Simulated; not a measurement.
The calculation used an electronic-structure code, DFT PBE, scalar-relativistic, plane waves, PAW. The screen uses 420 eV, coarse Γ-centred meshes (up to 0.6 Å⁻¹ on the start cell), Gaussian smearing of 0.15 eV, tolerances of 0.08 eV/Å and 0.8 GPa and 16 steps at most, with the symmetry of each start kept. No spin polarisation. Energies are free energies per atom, good to about 0.1 eV/atom between metallic cells, end volumes are rough, and groups of ends are read at 0.1 Å.

Two trial cells of ZnCd3Se2S2, not yet relaxed:

A.

```
Zn Cd Se S
1.0
     6.60859    0.00000    0.00000
    -3.30429    5.72321    0.00000
     0.00000    0.00000    6.02865
Zn Cd Se S
1 3 2 2
Direct
  0.00000 0.00000 0.50000
  0.52424 0.47576 0.00000
  0.52424 0.04848 0.00000
  0.95152 0.47576 0.00000
  0.66667 0.33333 0.21176
  0.66667 0.33333 0.78824
  0.33333 0.66667 0.50000
  0.00000 0.00000 0.00000
```

B.

```
Zn Cd Se S
1.0
     3.51370    0.00000    0.00000
    -1.75685    3.04296    0.00000
     0.00000    0.00000   15.71991
Zn Cd Se S
1 3 2 2
Direct
  0.00000 0.00000 0.58562
  0.66667 0.33333 0.40961
  0.66667 0.33333 0.08359
  0.00000 0.00000 0.92130
  0.33333 0.66667 0.48952
  0.33333 0.66667 0.00212
  0.00000 0.00000 0.24559
  0.66667 0.33333 0.76264
```

**Question.** Which is lower as given, and which after relaxing?

**Answer.** As given, B is lower by 1.28 eV/atom. Relaxed, B is lower by 0.43 eV/atom, so the order holds. A goes from P-6m2 at 28.5 Å³/atom to P-6m2 at 25.8 Å³/atom and gains 2.07 eV/atom. B goes from P3m1 at 21.0 Å³/atom to P3m1 at 21.3 Å³/atom and gains 1.23 eV/atom. The closest pair in A goes from Cd–Se at 2.07 Å to Se–Se at 2.40 Å. The closest pair in B goes from Cd–Se at 2.39 Å to Zn–Se at 2.66 Å. At the end: counting S or Se atoms around Cd and Zn (for each partner element, those within 1.25 times its shortest distance or 1.15 times the sum of covalent radii, where it is the nearest in units of that sum or under 1.3; a plus sign parts groups by distance over the sum of covalent radii), A has Zn 2, Cd 2+4 and B has Zn 6, Cd 6. A holds Se–Se pairs (shortest 2.40 Å); in B the shortest Se–Se distance is 3.91 Å. The lowest end among all the guesses of this search lies 0.24 eV/atom under the better of the two.

Of two of the runs behind this (PBE cell relaxation; inputs of 8 atoms), the shorter took 22 s of wall time and the longer 31 s, on one thread of Intel Xeon 6975P-C (Granite Rapids). Launch command: `dft run input.yaml --threads 1 --pin off --max-ram 2560MiB --backend cpu --events-out ev --progress --plain --runs-dir out`. The hosts were shared, so the times are rough. The program was a development build.
